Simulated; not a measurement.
Free-standing sheet of Te$_{2}$W (a trial structure of the 1H type):

```yaml
crystal:
  lattice:
    - [3.51010, 0.00000, 0.00000]
    - [-1.75505, 3.03983, 0.00000]
    - [0.00000, 0.00000, 32.00000]
  periodic: [true, true, false]
  atoms:
    - { symbol: W, position: [0.00000, 0.00000, 0.50000] }
    - { symbol: Te, position: [0.33333, 0.66667, 0.55700] }
    - { symbol: Te, position: [0.33333, 0.66667, 0.44300] }
```

Theory: DFT PBE+D3(BJ), scalar-relativistic, plane waves, PAW. Plane waves to 420 eV, a k mesh through Γ of 12×12×1 on the computed 3-atom cell and Gaussian smearing (0.02 eV); no spin polarisation. The sheet is isolated along c (Coulomb cut-off).

Without a field its gap is 1.20 eV.

Q: An external electric field is applied along +c with the atoms held. How do the gap, the energy and the largest force respond?

A:
```
field (V/Å) gap  ΔE (meV/cell) largest force (eV/Å)
      -0.20  1.20 eV           -7.5                 0.027
      +0.10  1.20 eV           -1.9                 0.013
      +0.20  1.20 eV           -7.5                 0.027
      +0.35  1.20 eV          -22.9                 0.047
```

Spin-orbit coupling is left out, which matters for the bands of heavy elements.

Cost: 5 runs of about 3 core-minutes in all, on Arm Neoverse V2, Intel Xeon 6975P-C (Granite Rapids) (shared hosts).